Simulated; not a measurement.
Method: DFT PBE, scalar-relativistic, plane waves, PAW. Settings: cutoff 420 eV, Γ-centred meshes spaced at most about 0.3 Å⁻¹, and about 0.25 Å⁻¹ or finer for metals (2π included), Gaussian smearing. No spin polarisation.

Each guess is relaxed in cell and atoms at zero pressure, on a coarse mesh first where it starts far from rest and then on a converged one. The steps can't lower the symmetry of the start, but it can rise. Energies are static (0 K, no zero-point motion).

Two unrelaxed guesses for Si4BW:

Guess 1.

```yaml
crystal:
  lattice:
    - [3.66848, 0.00000, 0.00000]
    - [-1.83424, 3.17700, 0.00000]
    - [0.00000, 0.00000, 7.85288]
  atoms:
    - { symbol: Si, position: [0.33333, 0.66667, 0.33270] }
    - { symbol: Si, position: [0.33333, 0.66667, 0.66730] }
    - { symbol: Si, position: [0.66667, 0.33333, 0.66730] }
    - { symbol: Si, position: [0.66667, 0.33333, 0.33270] }
    - { symbol: B, position: [0.00000, 0.00000, 0.50000] }
    - { symbol: W, position: [0.00000, 0.00000, 0.00000] }
```

Guess 2.

```yaml
crystal:
  lattice:
    - [-2.76746, 2.76746, 2.68109]
    - [2.76746, -2.76746, 2.68109]
    - [2.76746, 2.76746, -2.68109]
  atoms:
    - { symbol: Si, position: [0.00000, 0.29562, 0.29562] }
    - { symbol: Si, position: [0.00000, 0.70438, 0.70438] }
    - { symbol: Si, position: [0.29562, 0.00000, 0.29562] }
    - { symbol: Si, position: [0.70438, 0.00000, 0.70438] }
    - { symbol: B, position: [0.00000, 0.00000, 0.00000] }
    - { symbol: W, position: [0.50000, 0.50000, 0.00000] }
```

Question: Where do they end, and which end is lower?

Answer: Guess 1 ends lower, by 0.31 eV/atom. Guess 1: P6/mmm at 15.3 Å³/atom → P6/mmm at 13.3 Å³/atom; Guess 2: I4/mmm at 13.7 Å³/atom → I4/mmm at 14.6 Å³/atom. Counting Si or W atoms around B (for each partner element, those within 1.25 times its shortest distance or 1.15 times the sum of covalent radii, where it is the nearest in units of that sum or under 1.3; a plus sign parts groups by distance over the sum of covalent radii), the end of guess 1 has B 2 and the end of guess 2 has B 2+4. The end of guess 1 holds Si–Si bonds in all directions (shortest 2.36 Å); the end of guess 2 holds Si–Si pairs (shortest 2.42 Å). End of guess 1. Conventional cell: a = 4.404 Å, c = 4.740 Å. Around Si lie 2 Si at 2.36–2.38 Å, 3 Si at 2.54 Å, 3 B at 2.80 Å and 3 W at 2.81 Å; B has 2 W at 2.37 Å and 12 Si at 2.80 Å; W has 2 B at 2.37 Å and 12 Si at 2.81 Å. End of guess 2. Conventional cell: a = 6.469 Å, c = 4.190 Å. Si has 1 B at 2.02 Å, 1 Si at 2.42 Å, 4 Si at 2.71 Å, 2 Si at 2.86 Å and 2 W at 2.91 Å; B is surrounded by 4 Si at 2.02 Å and 2 W at 2.09 Å; W is surrounded by 2 B at 2.09 Å and 8 Si at 2.91 Å.

Ends held by symmetry can be saddle points. Neither end is the lowest form computed: that has space group P4/m (No. 83) and lies 0.31 eV/atom below the better end. Even the lowest of the cells shown lies +0.56 eV/atom against the elements. These runs have no spin–orbit coupling, which can matter for W.

Some candidate types were left out of the draw beforehand, so a known form may be missing.
